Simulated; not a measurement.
**N started on an O site next to an O vacancy in α-quartz SiO2, 71 atoms, charge +1**

All numbers come from an electronic-structure code (PAW, plane waves, no spin–orbit coupling) at the single k point (¼, ¼, ¼) without its symmetry partners. The atoms were relaxed with PBEsol in a fixed cell; other functionals are single points on those atoms unless said otherwise. The valence top and gap of the host come from its small cell on a dense mesh, with the band extrema sought between the mesh points, lined up by the mean potential, PBEsol gap 5.72 eV, HSE06 gap 7.67 eV, r²SCAN gap 6.49 eV. The charge correction uses an assumed dielectric constant of 4.5.

Cell: a = 9.902 Å, b = 9.902 Å, c = 10.886 Å, α = 90.00°, β = 90.00°, γ = 120.00°.

Nearest atoms after relaxation, from the placed atom (for vacancies from the middle of the vacant sites): Si at 1.68 Å, Si at 1.74 Å, O at 2.64 Å, O at 2.71 Å, O at 2.72 Å, O at 2.78 Å, O at 2.83 Å, O at 3.31 Å.

Chemical potentials μ are those of reference phases of the elements at zero temperature by the same functional (the usual solids, diamond for C, grey Sn, and the molecules H2, N2, O2, F2, Cl2, Br2 and S8).

```csv
functional,E(defect) − E(host) − Σ nμ + q·E_VBM (eV),monopole (eV),alignment (eV),formation energy at E_F = VBM (eV),moment (μB),"wall time, shared host"
PBEsol,9.66,0.47,-0.12,10.01,2.0,13 s on NVIDIA GB200 (relaxation)
HSE06,8.86,0.47,-0.10,9.23,0.0 (absolute 2.0),26 s on NVIDIA GB200
r²SCAN,9.68,0.47,-0.11,10.04,0.0 (absolute 2.0),8.3 s on NVIDIA GB200
```

HSE06 one-electron levels near the gap (the ten most localised at most), from the host's valence top, not corrected for the charge's images:

| level (eV) | spin | filling | atoms sharing it | element of the atom with most weight |
| --- | --- | --- | --- | --- |
| -0.19 | down | 1.00 | 24.0 | spread |
| -0.08 | down | 1.00 | 27.9 | spread |
| 0.04 | down | 1.00 | 26.9 | spread |
| 0.04 | up | 1.00 | 27.1 | spread |
| 0.11 | up | 1.00 | 9.5 | N |
| 0.32 | down | 1.00 | 4.2 | N |
| 0.92 | down | 1.00 | 7.4 | Si |
| 3.48 | up | 0.00 | 5.1 | Si |
| 3.55 | down | 0.00 | 1.8 | N |
| 7.50 | down | 0.00 | 5.6 | Si |

r²SCAN one-electron levels near the gap (the ten most localised at most), from the host's valence top, not corrected for the charge's images:

| level (eV) | spin | filling | atoms sharing it | element of the atom with most weight |
| --- | --- | --- | --- | --- |
| -0.18 | up | 1.00 | 24.3 | spread |
| -0.05 | up | 1.00 | 28.3 | spread |
| 0.04 | up | 1.00 | 28.0 | spread |
| 0.05 | down | 1.00 | 26.8 | spread |
| 0.11 | down | 1.00 | 9.4 | N |
| 0.26 | up | 1.00 | 5.9 | N |
| 0.63 | up | 1.00 | 8.0 | N |
| 2.24 | up | 0.00 | 1.9 | N |
| 2.59 | down | 0.00 | 5.3 | Si |
| 6.33 | up | 0.00 | 5.5 | Si |

All elements are taken at their own reference at once; growth conditions shift these energies, within the limits that competing phases set.

One k point and a cell of this size can leave errors of several tenths of an eV in such numbers.
